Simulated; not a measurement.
# Ir$_{3}$Rh$_{2}$: computed properties

The calculation used DFT PBE, scalar-relativistic, plane waves, PAW.

Plane waves to 420 eV, a k mesh through Γ of 18×18×2 on the computed 10-atom cell and Gaussian smearing (0.10 eV); no spin polarisation.

The structure is relaxed at this level of theory with its symmetry kept, and needn't be the ground state of this composition.

```yaml
crystal:
  lattice:
    - [2.73971, 0.00000, 0.00000]
    - [-1.36986, 2.37266, 0.00000]
    - [0.00000, 0.00000, 22.12207]
  atoms:
    - { symbol: Ir, position: [0.33333, 0.66667, 0.65083] }
    - { symbol: Ir, position: [0.33333, 0.66667, 0.04993] }
    - { symbol: Ir, position: [0.33333, 0.66667, 0.44949] }
    - { symbol: Ir, position: [0.66667, 0.33333, 0.95007] }
    - { symbol: Ir, position: [0.66667, 0.33333, 0.34917] }
    - { symbol: Ir, position: [0.66667, 0.33333, 0.55051] }
    - { symbol: Rh, position: [0.33333, 0.66667, 0.85042] }
    - { symbol: Rh, position: [0.33333, 0.66667, 0.24963] }
    - { symbol: Rh, position: [0.66667, 0.33333, 0.75037] }
    - { symbol: Rh, position: [0.66667, 0.33333, 0.14958] }
```

| Property | Result |
| --- | --- |
| Space group | P-3m1 (No. 164) |
| Volume per atom | 14.38 Å³ |
| Formation energy from the elements' standard states (uncorrected) | +0.050 eV/atom |
| Kohn–Sham band gap | none (metal) |
| Density of states at the Fermi level | 14.2 states/eV per cell |
| Orbital (Löwdin) character within 0.5 eV of the Fermi level | Ir 5d 51 %, Rh 4d 45 % |
| Bader charge by site (e) | Ir (2 in the cell) -0.03, Ir (2 in the cell) -0.03, Ir (2 in the cell) 0.00, Rh (2 in the cell) 0.03, Rh (2 in the cell) 0.03 |

Spin-orbit coupling is left out, which matters for the bands of heavy elements.

The cell was found from a structure generator's guess, not taken from experiment. Löwdin shares on free-atom orbitals overweight diffuse shells.

Wall times with 10 atoms in the input, where recorded: PBE single point, 2.3 min; PBE cell relaxation, 2.6 min. They ran on 4 threads of Intel Xeon at 2.5 GHz (Skylake/Cascade Lake). Launch command: `dft run input.yaml --threads 4 --pin off --max-ram 8192MiB --backend cpu --events-out ev --progress --plain --runs-dir out`. The times give a sense of scale, and aren't a controlled comparison. The hosts were shared, and the program was a development build.
